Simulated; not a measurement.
## Structure optimisation: manganese, A15

Level of theory: DFT, PBEsol, plane waves (420 eV) with PAW, scalar-relativistic. The PAW files were generated under PBE, with cores re-solved for the functional.

k-point mesh 6×6×6, Fermi-Dirac smearing 0.1 eV, no spin polarisation. Cell and atoms relax.

Starting structure:

```
CELL_PARAMETERS angstrom
4.54677 0.00000 0.00000
0.00000 4.54677 0.00000
0.00000 0.00000 4.54677
ATOMIC_POSITIONS crystal
Mn 0.00000 0.00000 0.00000
Mn 0.50000 0.50000 0.50000
Mn 0.25000 0.00000 0.50000
Mn 0.75000 0.00000 0.50000
Mn 0.50000 0.25000 0.00000
Mn 0.50000 0.75000 0.00000
Mn 0.00000 0.50000 0.25000
Mn 0.00000 0.50000 0.75000
```

Task: What cell does the relaxation end in?

Result: Pm-3n with a = 4.367 Å; 10.41 Å³ per atom against 11.75 at the start (-11.4 %).

Task: How much energy does the relaxation gain?

Result: 132.6 meV per atom.

Spin polarisation is off here; a magnetic state may lie lower.

Run time: the PBEsol relaxation behind this (8 atoms in its input) took 12 s (wall time) on 4 threads of Arm Neoverse V2, with a peak memory of 0.53 GiB. The host was shared, and the program was a development build.
